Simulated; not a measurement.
An input:

```yaml
crystal:
  lattice:
    - [0.0, 2.9055419186, 2.9055419186]
    - [2.9055419186, 0.0, 2.9055419186]
    - [2.9055419186, 2.9055419186, 0.0]
  atoms:
    - { symbol: Ge, position: [0.5, 0.5, 0.5] }
    - { symbol: Ge, position: [0.75, 0.75, 0.75] }
hamiltonian:
  xc: revpbe
  pseudopotentials:
    kind: paw
    paw:
      Ge: "pseudopotentials/Ge.paw"
basis:
  ecutwfc: 420
  fft_grid_basis: typed
kpoints:
  mp_grid: { grid: [9, 9, 9], shift: [0, 0, 0] }
magnetization:
  spin_polarized: false
scf:
  occupations: { method: fermi_dirac, width: 0.05 }
```

and its output:

```
Engine: dft, x86_64-unknown-linux-gnu
Pseudopotentials: kind: paw
Pseudopotential: Ge, paw, valence charge 14, recommended cutoff 420 eV (normal) 
Functional definition: revPBE
  parameter kappa = 1.245
  parameter beta = 0.06672455060314922
  exchange = pbe_x(kappa = kappa, mu = beta*pi^2/3)
  correlation = pbe_c(beta = beta)
Crystal: 2 atoms, lattice volume = 49.058 Å³
Basis set: ecut = 420 eV, 941 PW (Γ)
Bands: 18, of which v1, the nominal top of the filled ones, is band 14 counted from 1 (13 counted from 0)
Symmetry: 48 space group operations
Space group: Fd-3m (ITA 227), of the structure as read, at distance tolerance 3.7e-5 Å
k-points: 35 of 729
Non-local potential: Ge, projectors of the file, l = 0: 2, l = 1: 2, l = 2: 3, l = 3: 1
PAW form: soft (Blöchl's): semilocal exchange-correlation on the pseudo side does not see the compensation charge
PAW frozen core: Ge, regenerated for the run's functional, and the local potential with it (the file was generated under x = pbe(κ = 0.804, μ = 0.2195149727645171), c = pbe(β = 0.06672455060314922))
PAW one-centre angular grid: Ge, 590 points (default); XC on 64 Gauss nodes
Initial density: superposition of atomic densities (neutral atoms: chi_scale 0, normalization atom), corrected by the library's trained network
Initial wavefunctions: pseudopotential atomic-orbital guess
Functional: x = revpbe(κ = 1.245, μ = 0.2195149727645171), c = pbe(β = 0.06672455060314922)
SCF iter   1: F=—  HF=-8598.130190 eV  |F-HF|=—  |Δ(HF+E_count)|=         —  Δρ=1.81e-3  dr2=1.24e-3  ethr=1.77e-3  ⟨swp⟩=6.0  Hψ=3010  notcnv=0
SCF iter   2: F=—  HF=-8598.129474 eV  |F-HF|=—  |Δ(HF+E_count)|=   7.16e-4  Δρ=6.25e-4  dr2=2.96e-4  ethr=4.43e-6  ⟨swp⟩=2.0  Hψ=1330  notcnv=0
SCF iter   3: F=—  HF=-8598.129447 eV  |F-HF|=—  |Δ(HF+E_count)|=   2.69e-5  Δρ=1.85e-4  dr2=2.18e-5  ethr=1.06e-6  ⟨swp⟩=2.0  Hψ=1122  notcnv=0
SCF iter   4: F=—  HF=-8598.129473 eV  |F-HF|=—  |Δ(HF+E_count)|=   2.58e-5  Δρ=4.66e-5  dr2=7.37e-7  ethr=7.77e-8  ⟨swp⟩=2.7  Hψ=1003  notcnv=0
SCF iter   5: F=—  HF=-8598.129478 eV  |F-HF|=—  |Δ(HF+E_count)|=   5.27e-6  Δρ=2.16e-5  dr2=9.43e-8  ethr=2.63e-9  ⟨swp⟩=2.0  Hψ=1124  notcnv=0
SCF iter   6: F=-8598.129478 eV  HF=-8598.129478 eV  |F-HF|=1.73e-8  |Δ(HF+E_count)|=   2.27e-8  Δρ=5.86e-6  dr2=6.88e-9  ethr=3.37e-10  ⟨swp⟩=2.6  Hψ=1284  notcnv=0
SCF 1 converged in 6 iterations: F = -8598.129478 eV  dr2 = 6.88e-9
SCF converged after 6 iterations
Free energy (F): -8598.129478 eV
Harris-Foulkes:  -8598.129478 eV  (|F-HF|=1.73e-8)
Internal energy: -8598.128414 eV  (E = F + TS)
E sigma→0 (E₀):  -8598.128946 eV
Entropy (-TS):   -0.001064 eV (-0.532 meV/atom)
Fermi energy:    7.593761 eV
--- Per-component energies (eV) ---
  E_band       = -320.796229
  E_kinetic    = 220.843102
  E_local      = -5054.442630  (includes V_loc(G=0)·N_el)
  E_nonlocal   = 835.385739
  E_hartree    = 2213.755000
  E_xc         = -150.337819
  E_vxc        = -127.739079  (∫ρ·V_xc dr)
  E_paw        = -4046.808087  (= ΣΔE_a)
  E_vpaw       = -622.360920  (= ΣTr[D̂ρ^β])
  E_aug_tail   = 0.000525  (compensation charges beyond the density's cutoff)
  E_ewald      = -2616.263148
  E_core_change = -0.261096  (= ΣΔE_core)
  E_smearing   = -0.001064  (= −TS)
  E_closure    = -0.000000  (closes the sum)
  Σ components = -8598.129478   (vs F -8598.129478, Δ=0.00e0)
```

The run behind this (2 atoms in its input) needed 1.6 s on one thread (processor not recorded). The program was a development build.
